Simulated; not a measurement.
Write a Python script for the program through its Python package that makes a ranking of structure types by relaxed energy of Lu3Cd on several prototypes. Use (first run): r2SCAN, PAW, cutoff 600 eV, 4×4×4 k-points, Fermi-Dirac smearing of 0.05 eV.

`prototypes.py`
```python
"""Structural preference of Lu3Cd among simple prototypes."""

import warnings

import dft as az
import numpy as np


def reo3(a_site, b_site, a):
    return (
        az.Lattice.cubic(a)
        .space_group(221)
        .atom(a_site, (0, 0, 0))
        .atom(b_site, (0.5, 0, 0))
    )


def cu3au(a_site, b_site, a):
    return (
        az.Lattice.cubic(a)
        .space_group(221)
        .atom(a_site, (0, 0, 0))
        .atom(b_site, (0, 0.5, 0.5))
    )


def fe3al(a_site, b_site, a):
    return (
        az.Lattice.fcc(a)
        .space_group(225)
        .atom(a_site, (0, 0, 0))
        .atom(b_site, (0.5, 0.5, 0.5))
        .atom(b_site, (0.25, 0.25, 0.25))
        .primitive()
    )


def run_phase(name, crystal, relax=True):
    calc = (
        crystal.calculation()
        .functional("r2SCAN")
        .basis(600)
        .kpoints(spacing=0.33)
        .occupations("fermi_dirac", width=0.05)
        .stress()
        .band_table()
    )
    if relax:
        calc = calc.relax(force_tolerance=0.01, max_steps=60, cell=True)
    return calc.run(threads=1)

def bulk_modulus(name, outcome, step=0.02):
    # B = -V dP/dV from the pressures of two uniformly scaled cells, atoms held at their fractions
    pressure = []
    for factor in (1 - step, 1.0, 1 + step):
        cell = az.Crystal(lattice=az.Lattice.of(outcome.lattice.cell_ang * factor ** (1 / 3)))
        for site in outcome.report["lattice"]["sites"]:
            cell = cell.atom(site["symbol"], site["position_frac"])
        pressure.append(np.trace(run_phase(name, cell, relax=False).report["stress_gpa"]) / 3)
    slope, bend = (pressure[0] - pressure[2]) / (2 * step), abs(pressure[0] + pressure[2] - 2 * pressure[1])
    # a jump of mesh or basis between the cells shows as a kink: no modulus then
    return float(slope) if bend < 12 * step**2 * abs(slope) + 0.15 and abs(pressure[1]) < 1.5 else float("nan")


def volume_per_atom(outcome):
    return abs(np.linalg.det(outcome.lattice.cell_ang)) / len(outcome.lattice.sites)


def pressure_gpa(outcome):
    return float(np.trace(outcome.report["stress_gpa"]) / 3)

# starting lattice constants are rough guesses; the relaxation finds the rest
warnings.simplefilter("ignore")

phases = {}
phases["ReO3"] = reo3("Cd", "Lu", 5.2)
phases["Cu3Au"] = cu3au("Cd", "Lu", 4.76)
phases["Fe3Al"] = fe3al("Cd", "Lu", 7.56)

done = {}
for name, crystal in phases.items():
    try:
        done[name] = run_phase(name, crystal)
    except az.NonConvergedError as error:
        print(name, "did not converge:", str(error)[:120])

energy = {name: o.report["energy_sigma0_ev"] / len(o.lattice.sites) for name, o in done.items()}
lowest = min(energy.values())
rows = [(name, len(o.lattice.sites), 1000 * (energy[name] - lowest), volume_per_atom(o), pressure_gpa(o), bulk_modulus(name, o)) for name, o in done.items()]
rows.sort(key=lambda row: row[2])
print("| phase | atoms | dE (meV/atom) | V (A^3/atom) | P (GPa) | B (GPa) |")
print("| --- | --- | --- | --- | --- | --- |")
for row in rows:
    print(f"| {row[0]} | {row[1]:d} | {row[2]:.1f} | {row[3]:.3f} | {row[4]:.2f} | {row[5]:.0f} |")
```

Output of `python prototypes.py`:
```text
| phase | atoms | dE (meV/atom) | V (A^3/atom) | P (GPa) | B (GPa) |
| --- | --- | --- | --- | --- | --- |
| Cu3Au | 4 | 0.0 | 26.049 | -0.03 | 53 |
| Fe3Al | 4 | 92.7 | 26.323 | -0.01 | 51 |
| ReO3 | 4 | 1046.0 | 43.945 | 0.01 | 33 |
```

What to keep in mind:
- For the metals among these phases the mesh is modest: differences between phases can be off by up to 40 meV an atom.
- Pressure is positive in compression.
- The cells are built on prototypes, so most aren't the phase found in nature. Rows bear the name of their start, and a relaxation keeps or raises the symmetry. Differences under about 40 meV an atom lie within the error of mesh and functional.
- Hardware and time: 5.2 min on 1 thread of Arm Neoverse V2, with other jobs on the host, peak memory 1.1 GiB.
